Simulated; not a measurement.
## What DFT gives for Bi2Au

```xyz
6
Lattice="-0.0567 4.3320 -0.0248 6.7441 -2.2510 0.1124 1.2140 0.0157 -5.6101" Properties=species:S:1:pos:R:3 pbc="T T T"
Bi    3.3772   -0.1703   -4.3196
Bi    4.8622    1.6696   -1.5440
Bi    0.9914    2.2702   -1.6231
Bi    7.0319   -0.0782   -4.5964
Au    3.1420    0.1052   -1.2030
Au    4.6729    2.3910   -4.4576
```

Single point with r2SCAN, no spin polarisation. Cutoff 500 eV, PAW datasets, 5×3×3 (shifted by 0, 0.5, 0 steps) k mesh, fermi-dirac filling (width 0.0181 eV).

Problem. Describe some of the short contacts.

Solution. Bi–Au at 2.23 Å: least valence density 1.02 e/Å³ and ELF 0.35 there. Bi–Bi at 3.17 Å: least valence density 0.24 e/Å³ and ELF 0.44 there. These are pseudo-fields; inside the PAW spheres they differ from the all-electron ones.

Problem. Where is the largest force?

Solution. The largest is on Bi1: 10.55 eV/Å, components (-7.36, 7.30, 1.94). It makes 169° with the line to a nearest neighbour, Au6 at 2.23 Å, pointing away from it.

Problem. Is there a gap?

Solution. It is a metal, with about 2.3 states/eV a cell as the mean within 0.25 eV of the Fermi level, mostly Bi p (80 %).

Problem. Is the cell too large or too small?

Solution. The pressure is 15.1 GPa (compression positive), so with the atoms held at these fractions the cell would first expand; the forces are large, so a full relaxation may end otherwise. The principal stresses 5.9, 16.3, 23.2 GPa differ, so its shape would change too.

Problem. What is the formation energy?

Solution. 0.63 eV an atom against the elements' usual phases (free molecules for gases, crystals otherwise, with no correction for O₂ or N₂), so at this geometry it isn't bound against them. Relaxing would lower it.

Origin: a known structure type with other elements, at an estimated volume, so it need not be a known compound. Caveats: the k mesh is coarse if the cell is a metal; atoms or cell far from equilibrium.

Cost: the run behind this (6 atoms in its input) needed 30 s (wall time) on one thread (processor not recorded). The program was a development build.
